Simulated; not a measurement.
Screened interactions on the Pr 4f shell in KPrO₂ (constrained RPA)

```cif
data_structure
_symmetry_space_group_name_H-M 'R-3m:H'
_symmetry_Int_Tables_number 166
_cell_length_a 3.6271
_cell_length_b 3.6271
_cell_length_c 18.7830
_cell_angle_alpha 90.000
_cell_angle_beta 90.000
_cell_angle_gamma 120.000
_cell_volume 214.00
loop_
_atom_site_label
_atom_site_type_symbol
_atom_site_symmetry_multiplicity
_atom_site_Wyckoff_symbol
_atom_site_fract_x
_atom_site_fract_y
_atom_site_fract_z
_atom_site_occupancy
K1 K 3 b 0.66667 0.33333 0.83333 1
Pr1 Pr 3 a 0.00000 0.00000 0.00000 1
O1 O 6 c 0.33333 0.66667 0.93663 1
```

Static constrained RPA on plane waves and PAW, scalar-relativistic, on a state without spin or U. Transitions among the bands of the window are left out of the screening, since a model of those bands treats them itself; v1 is the nominal top filled band and c1 the next. U, U′ and J are Kanamori averages: repulsion in one orbital, between two orbitals, and their exchange. ± is the run's own bound on what its cutoffs leave out. F0 and J̄ are the shell's Slater averages, which DFT+U uses.

Question: What interactions result on the Pr 4f shell?

Answer: 
```
functional  cutoff (eV)  model    window  screening to  empty bands  k and q mesh       U (eV)  U′ (eV)  J (eV)  F0 (eV)  J̄ (eV)  bare U (eV)  bare J (eV)
       PBE          420      f  v1 to c6        120 eV          170         4×4×4  5.63 ± 0.01     4.58    0.50     4.73     0.65        23.70         0.63
```

Screening cuts U from 23.7 to 5.6 eV, but J only from 0.63 to 0.50 eV: exchange comes from the aspherical part of the shell's charge, which the surroundings hardly screen. Of 4 runs of this kind 3 are left out: 3 didn't converge.

Caveats: coarse k-point mesh; it rests on a state without spin or U, which isn't the ground state of the open shell; the cell was built on a prototype listed for this compound, which may not be its ambient form.

The PBE single point behind this (4 atoms in its input) needed 7.1 min of wall time on 4 threads of Arm Neoverse V1, with a peak memory of 1.2 GiB. Launch command: `dft run input.yaml --threads 4 --pin off --max-ram 6144MiB --backend cpu --events-out ev --progress --plain --runs-dir out`. The host was shared, so the time is rough. The program was a development build.
